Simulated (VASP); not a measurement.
# LaAs in VASP: one cell, several levels of theory

Aim: gap, levels, forces and stress of LaAs built on the zincblende prototype, under -0.5 % shear in the xy plane at fixed geometry. Runs: PBE, r2SCAN. The results are then set beside those of the unnamed code for the same cell. This is a trial cell built on a prototype, not taken from a measured structure, and it needn't be the compound's ground state.

Code: VASP 6.6.1. PAW datasets, plane waves. These are computed values for a spin-unpolarised cell that may be hypothetical; none is a measurement.

### Step 1. The system as given

The cell comes from an earlier relaxation with r2SCAN in another program, then strained, with the atoms relaxed again.

Space group Imm2 (No. 44), orthorhombic; a = 4.796 Å, b = 4.821 Å, c = 6.800 Å in the conventional setting, 39.31 Å³ an atom. La has 4 As at 2.94–2.95 Å; As has 4 La at 2.94–2.95 Å.

Structure file:

```
CELL_PARAMETERS angstrom
-0.00850 3.40013 3.40013
3.40013 -0.00850 3.40013
3.39163 3.39163 0.00000
ATOMIC_POSITIONS crystal
La 0.99948 0.99948 0.00052
As 0.25052 0.25052 0.24948
```

### Step 2. Single point with PBE

Input file INCAR:

```
ENCUT = 520.000000
SIGMA = 0.020000
EDIFF = 1.00e-07
GGA = PE
PREC = Accurate
IBRION = -1
ISIF = 2
ISMEAR = -1
NBANDS = 15
NELM = 120
NSW = 0
LASPH = .TRUE.
LCHARG = .FALSE.
LWAVE = .FALSE.
LREAL = .FALSE.
```

Input file KPOINTS:

```
KPOINTS created by Atomic Simulation Environment
0
Gamma
6 6 6
0 0 0
```

Input file KPOINTS_OPT:

```
special points
7
Reciprocal
0.0000000000 0.0000000000 0.0000000000 1
-0.5000000000 -0.5000000000 0.0000000000 1
-0.3750000000 -0.3750000000 0.2500000000 1
-0.3750000000 0.0000000000 0.3750000000 1
0.0000000000 0.0000000000 0.5000000000 1
-0.5000000000 -0.2500000000 0.2500000000 1
0.2500000000 -0.5000000000 -0.2500000000 1
```

Input file POSCAR:

```
La As
 1.0000000000000000
    -0.0085003289000000    3.4001315603000002    3.4001315603000002
     3.4001315603000002   -0.0085003289000000    3.4001315603000002
     3.3916312313999999    3.3916312313999999    0.0000000000000000
 La  As
   1   1
Cartesian
 -0.0000000000000000 -0.0000000000000000 -0.0035632183263388
  1.6958156157000004  1.6958156157000004  1.7036289984763393
```

The run uses the recommended PBE PAW datasets (16 valence electrons a neutral cell).

On the command line:

```console
$ mpirun -np 1 vasp_std
```

Standard output, without the iteration lines:

```text
POSCAR found type information on POSCAR LaAs
 POSCAR found :  2 types and       2 ions
 LDA part: xc-table for (Slater+PW92), standard interpolation
 POSCAR, INCAR and KPOINTS ok, starting setup
 FFT: planning ... GRIDC
 FFT: planning ... GRID_SOFT
 FFT: planning ... GRID
 WAVECAR not read
 entering main loop
 Start KPOINTS_OPT (optional k-point list driver)
k-point batch [1-7\7]
```

OSZICAR:

```text
N       E                     dE             d eps       ncg     rms          rms(c)
DAV:   1     0.140850080299E+03    0.14085E+03   -0.54535E+03  1380   0.120E+03
DAV:   2     0.457914252732E+01   -0.13627E+03   -0.12526E+03  1843   0.183E+02
DAV:   3    -0.115846529362E+02   -0.16164E+02   -0.15817E+02  1942   0.107E+02
DAV:   4    -0.123921915440E+02   -0.80754E+00   -0.80508E+00  2569   0.189E+01
DAV:   5    -0.124079930752E+02   -0.15802E-01   -0.15796E-01  1810   0.261E+00    0.389E+00
DAV:   6    -0.117720171432E+02    0.63598E+00   -0.18748E+00  2175   0.545E+00    0.219E+00
DAV:   7    -0.117140565594E+02    0.57961E-01   -0.31312E-01  2379   0.285E+00    0.106E+00
DAV:   8    -0.117264568778E+02   -0.12400E-01   -0.59916E-02  2432   0.217E+00    0.320E-01
DAV:   9    -0.117286481344E+02   -0.21913E-02   -0.16528E-02  2728   0.128E+00    0.141E-01
DAV:  10    -0.117282677315E+02    0.38040E-03   -0.34004E-03  2225   0.377E-01    0.701E-02
DAV:  11    -0.117284766363E+02   -0.20890E-03   -0.31534E-04  1849   0.100E-01    0.913E-03
DAV:  12    -0.117284907283E+02   -0.14092E-04   -0.35402E-05  1964   0.377E-02    0.495E-03
DAV:  13    -0.117284936343E+02   -0.29061E-05   -0.87912E-06  2200   0.186E-02    0.172E-03
DAV:  14    -0.117284936909E+02   -0.56505E-07   -0.12012E-06  2353   0.915E-03    0.536E-04
DAV:  15    -0.117284937869E+02   -0.96024E-07   -0.91571E-08  1671   0.188E-03
   1 F= -.11728494E+02 E0= -.11728494E+02  d E =-.934036E-12
       N       E                     dE             ncg
DAV:   1     0.113121053589E+04   -0.26686E+04      210
DAV:   2     0.237044494382E+03   -0.89417E+03      273
DAV:   3     0.128856535776E+03   -0.10819E+03      278
DAV:   4     0.121147787951E+03   -0.77087E+01      413
DAV:   5     0.120995019925E+03   -0.15277E+00      261
DAV:   6     0.120982738617E+03   -0.12281E-01      399
DAV:   7     0.120982532011E+03   -0.20661E-03      245
DAV:   8     0.120982504710E+03   -0.27301E-04      399
DAV:   9     0.120982504140E+03   -0.56992E-06      230
DAV:  10     0.120982504101E+03   -0.38858E-07      270
```

The lines after F= are the extra pass for the points of KPOINTS_OPT, at fixed density; their E is not a total energy.

From OUTCAR:

```text
k-points           NKPTS =     46   k-points in BZ     NKDIM =     46   number of bands    NBANDS=     15

   NELECT =      16.0000    total number of electrons

   dimension x,y,z NGX =    36 NGY =   36 NGZ =   36
   dimension x,y,z NGXF=    72 NGYF=   72 NGZF=   72

  energy-cutoff  :      520.00
  volume of cell :       78.62
      direct lattice vectors                 reciprocal lattice vectors
    -0.008500329  3.400131560  3.400131560    -0.146686417  0.146686417  0.147053133
     3.400131560 -0.008500329  3.400131560     0.146686417 -0.146686417  0.147053133
     3.391631231  3.391631231  0.000000000     0.147421688  0.147421688 -0.147053133

 k-points in reciprocal lattice and weights: KPOINTS created by Atomic Simulation Env
   0.00000000  0.00000000  0.00000000       0.005
   0.16666667 -0.00000000  0.00000000       0.019
   0.33333333 -0.00000000  0.00000000       0.019
   0.50000000 -0.00000000  0.00000000       0.009
   0.16666667  0.16666667  0.00000000       0.009
   0.33333333  0.16666667  0.00000000       0.019
   0.50000000  0.16666667  0.00000000       0.019
  -0.33333333  0.16666667  0.00000000       0.019
[... 38 more k-points ...]

 E-fermi :   3.7277

 k-point     1 :       0.0000    0.0000    0.0000
  band No.  band energies     occupation
      1     -28.8814      2.00000
      2     -12.5488      2.00000
      3     -12.5484      2.00000
      4     -12.5480      2.00000
      5      -5.7675      2.00000
      6       2.0665      2.00000
      7       2.0765      2.00000
      8       2.0867      2.00000
      9       4.7953      0.00000
     10       5.8461      0.00000
     11       5.8475      0.00000
     12       5.8490      0.00000
     13       5.9928      0.00000
     14       5.9933      0.00000
     15       5.9939      0.00000

 k-point     2 :       0.1667   -0.0000    0.0000
  band No.  band energies     occupation
      1     -28.8786      2.00000
      2     -12.6155      2.00000
      3     -12.5559      2.00000
      4     -12.5555      2.00000
      5      -5.6378      2.00000
      6       1.8921      2.00000
      7       2.1798      2.00000
      8       2.1912      2.00000
      9       5.2255      0.00000
     10       5.7568      0.00000
     11       5.7616      0.00000
     12       5.8294      0.00000
     13       5.9490      0.00000
     14       5.9490      0.00000
     15       5.9952      0.00000

 k-point     3 :       0.3333   -0.0000    0.0000
  band No.  band energies     occupation
      1     -28.8731      2.00000
      2     -12.7430      2.00000
      3     -12.5706      2.00000
      4     -12.5704      2.00000
      5      -5.3961      2.00000
      6       1.8858      2.00000
      7       2.3708      2.00000
      8       2.3772      2.00000
      9       5.5257      0.00000
     10       5.6958      0.00000
     11       5.7030      0.00000
     12       5.8012      0.00000
     13       5.9484      0.00000
     14       5.9488      0.00000
     15       5.9981      0.00000

 k-point     4 :       0.5000   -0.0000    0.0000
  band No.  band energies     occupation
      1     -28.8704      2.00000
      2     -12.8040      2.00000
      3     -12.5779      2.00000
      4     -12.5778      2.00000
      5      -5.2852      2.00000
      6       2.0517      2.00000
      7       2.4497      2.00000
      8       2.4532      2.00000
      9       5.5396      0.00000
     10       5.7184      0.00000
     11       5.7294      0.00000
     12       5.7345      0.00000
     13       5.9558      0.00000
     14       5.9562      0.00000
     15       5.9995      0.00000

 k-point     5 :       0.1667    0.1667    0.0000
  band No.  band energies     occupation
      1     -28.8777      2.00000
      2     -12.6205      2.00000
      3     -12.5674      2.00000
      4     -12.5664      2.00000
      5      -5.5943      2.00000
      6       1.7324      2.00000
      7       2.2831      2.00000
      8       2.3010      2.00000
      9       5.2883      0.00000
     10       5.4826      0.00000
     11       5.8732      0.00000
     12       5.8754      0.00000
     13       5.8783      0.00000
     14       6.0076      0.00000
     15       6.0094      0.00000

 k-point     6 :       0.3333    0.1667    0.0000
  band No.  band energies     occupation
      1     -28.8731      2.00000
      2     -12.7165      2.00000
      3     -12.5862      2.00000
      4     -12.5829      2.00000
      5      -5.3901      2.00000
      6       1.6685      2.00000
      7       2.4629      2.00000
      8       2.5256      2.00000
      9       5.2046      0.00000
     10       5.6390      0.00000
     11       5.7987      0.00000
     12       5.8625      0.00000
     13       5.9128      0.00000
     14       5.9783      0.00000
     15       6.0194      0.00000

 k-point     7 :       0.5000    0.1667    0.0000
  band No.  band energies     occupation
      1     -28.8694      2.00000
      2     -12.7888      2.00000
      3     -12.6099      2.00000
      4     -12.5886      2.00000
      5      -5.2381      2.00000
      6       1.9735      2.00000
      7       2.4603      2.00000
      8       2.6230      2.00000
      9       5.2861      0.00000
     10       5.6954      0.00000
     11       5.7509      0.00000
     12       5.8091      0.00000
     13       5.9353      0.00000
     14       5.9649      0.00000
     15       6.0230      0.00000

 k-point     8 :      -0.3333    0.1667    0.0000
  band No.  band energies     occupation
      1     -28.8704      2.00000
      2     -12.7687      2.00000
      3     -12.6152      2.00000
      4     -12.5779      2.00000
      5      -5.2749      2.00000
      6       2.0400      2.00000
      7       2.3493      2.00000
      8       2.5241      2.00000
      9       5.4302      0.00000
     10       5.6199      0.00000
     11       5.7528      0.00000
     12       5.8129      0.00000
     13       5.9438      0.00000
     14       5.9515      0.00000
     15       6.0293      0.00000

[... the tables of k-points 9 to 46 left out ...]

  Total        0.0726302      0.0726302      0.0721237      0.0192485      0.0000000      0.0000000
  in kB        1.4801769      1.4801769      1.4698542      0.3922764      0.0000000      0.0000000
  external PRESSURE =       1.4767360 kB  Pullay stress =       0.0000000 kB

 POSITION                                       TOTAL-FORCE (eV/Angst)
 -----------------------------------------------------------------------------------
      3.39163      3.39163      6.79670        -0.000000     -0.000000     -0.000974
      1.69582      1.69582      1.70363         0.000000      0.000000      0.000974
 -----------------------------------------------------------------------------------
    total drift:                                0.000000      0.000000     -0.000800

  FREE ENERGIE OF THE ION-ELECTRON SYSTEM (eV)
  ---------------------------------------------------
  free  energy   TOTEN  =       -11.7284937869 eV

  energy  without entropy=      -11.7284937869  energy(sigma->0) =      -11.72849379
```

Hardware: 1 MPI rank of Intel Xeon Platinum 8488C, shared host.

The levels at the points of KPOINTS_OPT are read from vasprun.xml.

Levels at the named points, in eV from the top of band v (v: the last filled band by count, c: the next):

```csv
point,v−1,v,c,c+1
Γ,-1.15,-1.14,1.56,2.61
X,-0.02,-0.02,1.51,2.44
U,-0.40,-0.27,1.47,2.50
K,-0.40,-0.26,1.47,2.51
L,-0.79,-0.79,2.31,2.49
W,-0.97,0.00,1.44,2.44
```

The PBE gap is 1.44 eV, direct at W. Pressure: 0.15 GPa; the forces vanish within 0.01 eV/Å.

(Continued in part 2 of 2.)

Wall-clock times with 2 atoms in the input: PBE single point, 69 s; r2SCAN single point, 3 min. They ran on one MPI rank of Intel Xeon Platinum 8488C. The times give a sense of scale, and aren't a controlled comparison. The machines were shared with other jobs.
